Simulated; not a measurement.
## LaZn₃ (AuCu3-type structure)

Level of theory: DFT, PBEsol, scalar-relativistic, no spin polarisation; plane waves to 420 eV with PAW datasets, 8×8×8 k-mesh, Gaussian smearing of 0.05 eV; PAW files: the program's generated set soft_2.

```
La Zn
1.0
     4.38088    0.00000    0.00000
     0.00000    4.38088    0.00000
     0.00000    0.00000    4.38088
La Zn
1 3
Direct
  0.00000 0.00000 0.00000
  0.00000 0.50000 0.50000
  0.50000 0.50000 0.00000
  0.50000 0.00000 0.50000
```

This is a trial structure made by placing the elements on a prototype's sites, so it needn't be the stable form.

Cell and atoms are those of this level's equilibrium.

Path: Γ–X–M–Γ–R–X | R–M, with Γ = (0.000, 0.000, 0.000), X = (0.000, 0.500, 0.000), M = (0.500, 0.500, 0.000), R = (0.500, 0.500, 0.500) in reciprocal vectors of the calculation's cell.

Levels between -3 and 5 eV from the Fermi level at the path's named points:
```tsv
point	below E_F (eV)	above E_F (eV)
Γ	-1.51 -1.51	0.59 0.59 0.59 2.02 2.02 2.02 2.47 3.00 3.00 3.00 3.27 3.27 3.27
X	-0.44 -0.36 -0.36	0.26 1.99 1.99 2.21 2.44 2.57 2.57 3.38 3.38 3.65 4.75 4.75
M	-2.75 -2.75 -2.17	0.55 0.55 2.10 2.10 2.11 2.46 2.46 2.55 2.59 3.28 3.95 4.56 4.58
R	-1.93	0.43 0.43 0.43 2.42 2.42 2.42 2.53 2.53 2.53 2.71 4.54 4.54
```

Task: By these bands, is it a metal or an insulator, and if it has a gap, where are the band edges on this path?

Result: A metal: bands cross the Fermi level.

The calculation's cell holds 47 valence electrons, an odd number. Without magnetic order each band takes two, so one stays part-filled and the crystal must be a metal. (Only strong correlation, outside this picture, could make a Mott insulator of it.)

Cost: 14 s on 4 threads of Arm Neoverse N1 (shared host), peak memory 0.51 GiB.

Spin–orbit coupling, which matters for such heavy elements, is left out.
